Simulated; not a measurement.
# Cr, hcp: geometry optimisation

The calculation used an electronic-structure code, DFT, revPBE, plane waves (420 eV) with PAW, scalar-relativistic. (PAW data from PBE, frozen cores regenerated.)

k-point mesh 14×14×8, Fermi-Dirac smearing 0.1 eV, no spin polarisation. Cell and atoms relax.

Starting structure:

```cif
data_structure
_symmetry_space_group_name_H-M 'P 1'
_symmetry_Int_Tables_number 1
_cell_length_a 2.5693
_cell_length_b 2.5693
_cell_length_c 4.1956
_cell_angle_alpha 90.000
_cell_angle_beta 90.000
_cell_angle_gamma 120.000
_cell_volume 23.99
loop_
_atom_site_label
_atom_site_type_symbol
_atom_site_fract_x
_atom_site_fract_y
_atom_site_fract_z
_atom_site_occupancy
Cr1 Cr 0.33333 0.66667 0.25000 1
Cr2 Cr 0.66667 0.33333 0.75000 1
```

Question: The pressure at the start is 2.0 GPa. By how much does the volume change?

Answer: From 11.99 to 12.11 Å³ per atom, 1.0 %. The final cell has a = 2.502 Å, c = 4.469 Å (c/a = 1.786).

Question: How much energy does the relaxation gain?

Answer: 39.8 meV per atom.

Spin polarisation is off here; a magnetic state may lie lower.

Timing: the revPBE relaxation behind this (2 atoms in its input) took 12 s of wall time on 2 threads (processor not recorded). The program was a development build.
